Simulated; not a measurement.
Ga2SbN, ordered on the zincblende lattice (P-4m2) with 8 atoms a cell: a single-point calculation (HSE06). The cell was relaxed beforehand with r2SCAN.

Input file:
```yaml
crystal:
  lattice:
    - [3.7922961153, 0.0, 0.0]
    - [0.0, 3.7922961153, 0.0]
    - [0.0, 0.0, 10.4116195113]
  atoms:
    - { symbol: "N", position: [0.5, 0.0, 0.0789036588] }
    - { symbol: Ga, position: [0.5, 0.5, 0.0] }
    - { symbol: "N", position: [0.0, 0.5, 0.9210963412] }
    - { symbol: Ga, position: [0.0, 0.0, 0.8308844986] }
    - { symbol: Sb, position: [0.5, 0.0, 0.6624355983] }
    - { symbol: Ga, position: [0.5, 0.5, 0.5] }
    - { symbol: Sb, position: [0.0, 0.5, 0.3375644017] }
    - { symbol: Ga, position: [0.0, 0.0, 0.1691155014] }
kpoints:
  mp_grid: { grid: [4, 4, 2] }
  band_path:
    path:
      - [0.0, 0.0, 0.0]
      - [0.0, 0.5, 0.0]
      - [0.5, 0.5, 0.0]
      - [0.0, 0.0, 0.5]
      - [0.0, 0.5, 0.5]
      - [0.5, 0.5, 0.5]
      - [0.0, 0.1666666667, -0.5]
      - [0.0, 0.5, 0.15]
    npoints: 1
hamiltonian:
  xc: hse06
scf:
  occupations: { method: fermi_dirac, width: 0.02 }
  n_extra_bands: 6
output:
  forces: true
  stress: true
  eigenvalues: true
```

It took 110 s on 1 × NVIDIA H100 80GB HBM3 with 2 threads of AMD EPYC 7R13 Processor (Zen 3), with other jobs on the host, load about 3.8 per core; peak host memory 2.8 GiB.

Output, abridged:
```
Pseudopotential: N, paw, valence charge 5, recommended cutoff 420 eV (normal)
Pseudopotential: Ga, paw, valence charge 13, recommended cutoff 420 eV (normal)
Pseudopotential: Sb, paw, valence charge 15, recommended cutoff 420 eV (normal)
Functional definition: HSE06
  parameter a = 0.25
  parameter omega = 0.11/bohr
  exchange = pbe_x - a*pbe_x_sr(omega) + a*exact_x_sr(omega)
  correlation = pbe_c
Crystal: 8 atoms, lattice volume = 149.735 Å³
Basis set: ecut = 420 eV, 2931 PW (Γ)
Bands: 52, of which v1, the nominal top of the filled ones, is band 46 counted from 1 (45 counted from 0)
Symmetry: 8 space group operations
Space group: P-4m2 (ITA 115)
k-points: 12 of 32
Exchange kernel: α = 0.2500, screened, ω = 0.2079 Å⁻¹, Wigner–Seitz truncation, v(0) = 1034.6633 eV·Å³, q-mesh 4×4×2
hybrid outer 1: dexx = +9.471e-2 eV, tail = 3.47e-4 eV
hybrid outer 2: dexx = +9.845e-6 eV, tail = 1.70e-7 eV, Δε = 8.45e-3 eV, ΔF = 2.29e-2 eV/Å
hybrid outer 3: dexx = +2.267e-8 eV, tail = 3.11e-9 eV, Δε = 2.22e-4 eV, ΔF = 4.57e-4 eV/Å
Free energy (F): -28877.885208 eV
Internal energy: -28877.878780 eV  (E = F + TS)
E sigma→0 (E₀):  -28877.881994 eV
Entropy (-TS):   -0.006428 eV (-0.804 meV/atom)
Fermi energy:    9.916930 eV
--- Per-component energies (eV) ---
  E_band       = -691.269320
  E_kinetic    = 1131.742292
  E_local      = -11546.693946
  E_nonlocal   = 2527.671705
  E_hartree    = 5349.145682
  E_xc         = -538.668409
  E_vxc        = -460.160448
  E_exx        = -300.180563
  E_paw        = -17222.400864
  E_vpaw       = -2441.758178
  E_ewald      = -8278.949645
  E_core_change = 0.455312
  E_smearing   = -0.006428
--- Forces (eV/Å), atoms counted from 1 ---
  atom   1  N       0.00000      0.00000    -0.08740
  atom   2  Ga      0.00000      0.00000      0.00000
  atom   3  N       0.00000      0.00000      0.08740
  atom   4  Ga      0.00000      0.00000    -0.15743
  atom   5  Sb      0.00000      0.00000      0.09223
  atom   6  Ga      0.00000      0.00000      0.00000
  atom   7  Sb      0.00000      0.00000    -0.09223
  atom   8  Ga      0.00000      0.00000      0.15743
--- Stress (GPa, compression-positive) ---
        0.374272       0.000000       0.000000
        0.000000       0.374272       0.000000
        0.000000       0.000000      -1.122288
  P = ⅓ Tr σ = -0.1246 GPa (-1.246 kbar)
```

bands.tsv, columns around the gap (it counts bands from 0):
```tsv
# k_distance	band_41	band_42	band_43	band_44	band_45	band_46	band_47	band_48	band_49
# fermi_ev = 9.916929
# [0, 0, 0] at k_distance = 0.000000
# [0, 0.5, 0] at k_distance = 0.828414
# [0.5, 0.5, 0] at k_distance = 1.656829
# [0, 0, 0.5] at k_distance = 2.866617
# [0, 0.5, 0.5] at k_distance = 3.695031
# [0.5, 0.5, 0.5] at k_distance = 4.523446
# [0, 0.1666666667, -0.5] at k_distance = 5.687690
# [0, 0.5, 0.15] at k_distance = 6.365095
# levels_relative_to = fermi_ev
0.000	-2.039	-1.614	-1.614	-0.881	-0.120	-0.120	0.858	1.829	2.815
0.828	-4.552	-3.001	-2.781	-0.363	-0.264	0.076	0.612	3.152	3.353
1.657	-5.125	-4.040	-3.770	-3.708	-3.708	1.167	1.167	1.480	1.512
2.867	-3.783	-1.565	-1.565	-0.141	-0.141	0.725	1.096	1.306	2.268
3.695	-4.031	-3.382	-3.326	-0.365	-0.266	0.669	1.244	1.854	2.386
4.523	-4.815	-4.368	-4.127	-3.875	-3.875	1.652	1.695	1.954	1.954
5.688	-3.396	-2.619	-1.604	-1.390	-0.062	0.504	1.288	1.757	3.067
6.365	-4.462	-3.059	-2.874	-0.363	-0.265	0.182	0.695	2.865	3.143
```
In order the rows are Γ, X, M, Z, R, A, Z–R (0.33), X–R (0.30).

HSE06 gives no gap: the lowest nominally empty band dips 0.11 eV below the top of the last filled one (its bottom at Γ, the top at Z–R (0.50 of the way from Z)), so the cell is a metal or semimetal at this level. (Only one starting filling was tried, which a hybrid may keep.) The gap is the least over the mesh and the extra points. The mean stress is close to zero (-0.1 GPa). (The program warns that its thresholds are loose for a hybrid's stress.) The largest force is 0.16 eV/Å.

These are computed values for a spin-unpolarised cell that may be hypothetical; none is a measurement.

No spin-orbit coupling is included; it can move band edges with weight on the heavy atoms by tenths of an eV.

Where bands overlap, v1 and c1 are numbered by the electron count and aren't everywhere filled or empty.

The meshes of the hybrids are coarse, so their gaps aren't converged to the digits shown.
